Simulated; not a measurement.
# Be started in the widest void in wurtzite AlN, 97 atoms, charge 0

All numbers come from an electronic-structure code (PAW, plane waves, no spin–orbit coupling) at the single k point (¼, ¼, ¼) without its symmetry partners. The atoms were relaxed with PBEsol in a fixed cell; other functionals are single points on those atoms unless said otherwise. The valence top and gap of the host come from its small cell on a dense mesh, with the band extrema sought between the mesh points, lined up by the mean potential, PBEsol gap 4.09 eV, HSE06 gap 5.54 eV.

Cell: a = 9.341 Å, b = 10.787 Å, c = 9.967 Å, α = 90.00°, β = 90.00°, γ = 90.00°.

Nearest atoms after relaxation, from the placed atom (for vacancies from the middle of the vacant sites): N at 1.76 Å, N at 1.76 Å, N at 1.76 Å, Al at 2.23 Å, Al at 2.23 Å, Al at 2.24 Å, Al at 2.25 Å, Al at 2.25 Å.

Chemical potentials μ are those of reference phases of the elements at zero temperature by the same functional (the usual solids, diamond for C, grey Sn, and the molecules H2, N2, O2, F2, Cl2, Br2 and S8).

```tsv
functional	E(defect) − E(host) − Σ nμ + q·E_VBM (eV)	monopole (eV)	alignment (eV)	formation energy at E_F = VBM (eV)	moment (μB)	wall time, shared host
PBEsol	4.91	0.00	0.00	4.91	0 (no spin)	13 s on NVIDIA H100 (relaxation)
HSE06	5.26	0.00	0.00	5.26	0 (no spin)	39 s on NVIDIA H100
```

HSE06 one-electron levels near the gap (the ten most localised at most), from the host's valence top:

```
level (eV)  spin  filling  atoms sharing it  element of the atom with most weight
     -0.21  both     2.00              50.8                                spread
     -0.18  both     2.00              32.6                                spread
      3.69  both     2.00               8.3                                    Be
```

All elements are taken at their own reference at once; growth conditions shift these energies, within the limits that competing phases set.

One k point and a cell of this size can leave errors of several tenths of an eV in such numbers.
